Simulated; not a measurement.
All numbers below come from an electronic-structure code, DFT PBE, scalar-relativistic, plane waves, PAW. Cutoff 420 eV, Γ-centred meshes of about 0.25 Å⁻¹ or finer for metals and 0.3 Å⁻¹ for insulators (2π included), Gaussian smearing. No spin polarisation.

All energies are static (0 K, no zero-point motion).

Compare these two cells of Li3GeN2, each relaxed at this level.

A.

Space group Imm2 (No. 44). a = 3.025 Å, b = 10.298 Å, c = 3.923 Å, α = 90.00°, β = 90.00°, γ = 90.00°
```tsv
atom	site	symmetry	x	y	z
Li	4d	m..	0.5000	0.2366	0.4108
Li	2b	mm2	0.5000	0.0000	0.5313
Ge	2a	mm2	0.0000	0.0000	0.0237
N	4d	m..	0.5000	0.1293	0.9412
```

B.

Space group P-4m2 (No. 115). a = 3.572 Å, b = 3.572 Å, c = 4.921 Å, α = 90.00°, β = 90.00°, γ = 90.00°
| atom | site | symmetry | x | y | z |
| --- | --- | --- | --- | --- | --- |
| Li | 1d | -4m2 | 0.0000 | 0.0000 | 0.5000 |
| Li | 1c | -4m2 | 0.5000 | 0.5000 | 0.5000 |
| Li | 1b | -4m2 | 0.5000 | 0.5000 | 0.0000 |
| Ge | 1a | -4m2 | 0.0000 | 0.0000 | 0.0000 |
| N | 2g | 2mm. | 0.5000 | 0.0000 | 0.2215 |

Task: Which is lower in energy, and by how much?

Result: B is lower, by 49 meV/atom. A has space group Imm2 (No. 44), 10.2 Å³/atom and no gap on its mesh; B has space group P-4m2 (No. 115), 10.5 Å³/atom and no gap. Counting N atoms around Ge and Li (those within 1.25 times the shortest such distance or 1.15 times the sum of covalent radii, 1.27 where that leaves under three; a plus sign parts nearer from farther groups; a slash parts the counts of unlike sites), A has Li 2/3+1, Ge 4 and B has Li 4, Ge 4. In A, Li on a site of symmetry m has 3 N at 2.05–2.15 Å, 1 N at 2.36 Å and 5 Li at 2.48–2.49 Å; around Ge lie 4 N at 2.04 Å and 4 Li at 2.45–2.50 Å; N has 2 Ge at 2.04 Å, 4 Li at 2.05–2.15 Å, 1 Li at 2.36 Å, 1 N at 2.66 Å and 1 Li at 2.67 Å; 1 more site not described. In B, Li on its first site has 4 N at 2.25 Å, 2 Ge at 2.46 Å and 4 Li at 2.53 Å; Ge is surrounded by 4 N at 2.09 Å and 6 Li at 2.46–2.53 Å; around N lie 2 Ge at 2.09 Å, 2 Li at 2.09 Å and 4 Li at 2.25 Å; 2 more sites not described. Both come from trial cells of a structure search, whose lowest cell (Cm, 11.0 Å³/atom) lies 166 meV/atom below the lower of the two.

In Imm2, P-4m2 an odd number of electrons in the primitive cell allows no gap without spin; a larger cell or a magnetic state could open one. Cells relaxed within their symmetry can be saddle points. Some types were kept out of the candidates beforehand, so the set may lack a known form.

Time and hardware: 3 of the runs behind this (PBE cell relaxation; inputs of 6 to 12 atoms) took 94 s to 5.5 min of wall time each, on one thread of Intel Xeon Platinum 8259CL (Skylake/Cascade Lake). Launch command: `dft run input.yaml --threads 1 --pin off --max-ram 2560MiB --backend cpu --events-out ev --progress --plain --runs-dir out`. The hosts were shared with other jobs. The program was a development build.
